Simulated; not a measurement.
From a trial cell to the properties of LaTe2 in the UAs2-type structure

**The experiment.** The Crystallography Open Database holds a cell as deposited of tetragonal LaTe2 (space group P4/nmm), temperature not stated (1985): a, c = 4.556, 9.176 Å, 31.75 Å³/atom.

Level of theory: DFT, HSE06, scalar-relativistic, no spin polarisation; plane waves to 420 eV with PAW datasets, 6×6×4 k-mesh, Gaussian smearing of 0.05 eV; PAW files: the program's generated set soft_2.

The start was a prototype's sites filled with these elements; the Crystallography Open Database holds the compound in this structure.

The first cell, 1 % over the database's volume:

```
La Te
1.0
     4.77854    0.00000    0.00000
     0.00000    4.77854    0.00000
     0.00000    0.00000    8.42465
La Te
2 4
Direct
  0.50000 0.00000 0.20580
  0.00000 0.50000 0.79420
  0.50000 0.00000 0.64970
  0.00000 0.50000 0.35030
  0.00000 0.00000 0.00000
  0.50000 0.50000 0.00000
```

The runs in order:

```
run  level  k-mesh                                   kind  V (Å³/atom)  P (GPa)  E − E(final) (meV/atom)  gap on the mesh (eV)
  1    PBE   4×4×4                 cell and atoms relaxed        32.21      0.0                        –                 metal
  2  HSE06   6×6×4                             fixed cell        32.21     -0.7                      1.7                 metal
  3  HSE06   6×6×4  shape and atoms relaxed, volume fixed        32.06     -0.5                      0.4                 metal
  4  HSE06   6×6×4  shape and atoms relaxed, volume fixed        31.77      0.1                      0.0                 metal
```

The volume is at zero pressure for this level.

The final structure (symmetry read at 0.01 Å). Symmetry: P4/nmm, No. 129, tetragonal system. The conventional cell has a = 4.548 Å, b = 4.548 Å, c = 9.213 Å, α = 90.00°, β = 90.00°, γ = 90.00°. La (site symmetry 4mm) is surrounded by 9 Te at 3.33 to 3.39 Å. Te (site symmetry 4mm) is surrounded by 5 La at 3.33 Å. Te (site symmetry -4m2) has 4 Te at 3.22 Å and 4 La at 3.39 Å as nearest neighbours. (Neighbours are counted to 15 % beyond the shortest distance.)

- At the final geometry the gap is zero (metallic).
- The runs in the table took roughly 80 core-minutes.

**Comparison.** The computed cell (4.548, 9.213 Å, 31.77 Å³/atom) differs from the database's by +0.1 % in volume, about +0.0 % in length. Agreement this close is partly luck: the calculation is for a static lattice, the crystal has zero-point motion and thermal expansion.

No spin–orbit coupling, a notable omission for heavy elements. Pressures of hybrids are less tightly converged. For a metal under a hybrid functional this mesh is coarse.
